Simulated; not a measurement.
## GaAs: input and output

input.yaml

```yaml
crystal:
  lattice:
    - [0.0, 2.653013, 2.653013]
    - [2.653013, 0.0, 2.653013]
    - [2.653013, 2.653013, 0.0]
  atoms:
    - { symbol: Ga, position: [0.0, 0.0, 0.0] }
    - { symbol: As, position: [0.5, 0.5, 0.5] }
  symmetry: { tolerance: 0.0003 }
kpoints:
  mp_grid: { grid: [11, 11, 11], shift: [0, 0, 0] }
  band_path:
    path:
      - [0.0, 0.0, 0.0]
      - [0.5, 0.0, 0.5]
      - [0.625, 0.25, 0.625]
      - [0.375, 0.375, 0.75]
      - [0.0, 0.0, 0.0]
      - [0.5, 0.5, 0.5]
      - [0.5, 0.25, 0.75]
      - [0.5, 0.0, 0.5]
    npoints: 8
magnetization:
  spin_polarized: false
scf:
  occupations: { method: fermi_dirac }
  lower_state_search: "off"
  max_iter: 200
hamiltonian:
  pseudopotentials: { kind: paw }
  xc: r2scan
basis:
  ecutwfc: 500
  fft_grid_basis: typed
output:
  forces: true
  stress: true
  eigenvalues: true
  bader: true
  populations: true
  elf: true
  write_potential: true
  volumetric_format: npy
  dos:
    e_range: [-12, 8]
    de: 0.05
    projected: { site_lists: { As: [As], Ga: [Ga] } }
checkpoint:
  read: saved_state
```

The run starts from an earlier solution of this cell. 

Parts of the output:

```
Free energy (F): -8654.9365 eV
Harris-Foulkes:  -8654.9365 eV  (|F-HF|=9.23e-9)
Internal energy: -8654.9043 eV  (E = F + TS)
E sigma→0 (E₀):  -8654.9204 eV
Entropy (-TS):   -0.0323 eV (-16.130 meV/atom)
Fermi energy:    10.6823 eV
--- Per-component energies (eV) ---
  E_band       = -258.7882
  E_kinetic    = 218.4607
  E_local      = -3331.0167  (includes V_loc(G=0)·N_el)
  E_nonlocal   = -243.5910
  E_hartree    = 1718.8846
  E_xc         = -136.7801
  E_vxc        = -144.1963  (∫ρ·V_xc dr)
  E_paw        = -3850.8899  (= ΣΔE_a)
  E_vpaw       = -203.7739  (= ΣTr[D̂ρ^β])
  E_aug_tail   =  0.0000  (compensation charges beyond the density's cutoff)
  E_vtau       = 7.5497  (kinetic-family band-sum trace: ∫τ·v_τ [+ j·A + Jᵃ·Aᵃ] dr)
  E_ewald      = -3027.8614
  E_core_change = -2.1105  (= ΣΔE_core)
  E_smearing   = -0.0323  (= −TS)
--- Stress (GPa, compression-positive) ---
        1.1460       0.0000       0.0000
        0.0000       1.1460       0.0000
        0.0000       0.0000       1.1460
  P = ⅓ Tr σ = 1.1459 GPa (11.459 kbar)
--- Bader charges: 2 sites ---
  site symbol  charge [e]  shift [e]
     0     Ga      0.6584     0.0004
     1     As     -0.6584     0.0004
```

Origin: a known structure type with other elements, at an estimated volume, so it need not be a known compound.

Cost: the run behind this (2 atoms in its input) needed 18 s on one thread (processor not recorded). The program was a development build.
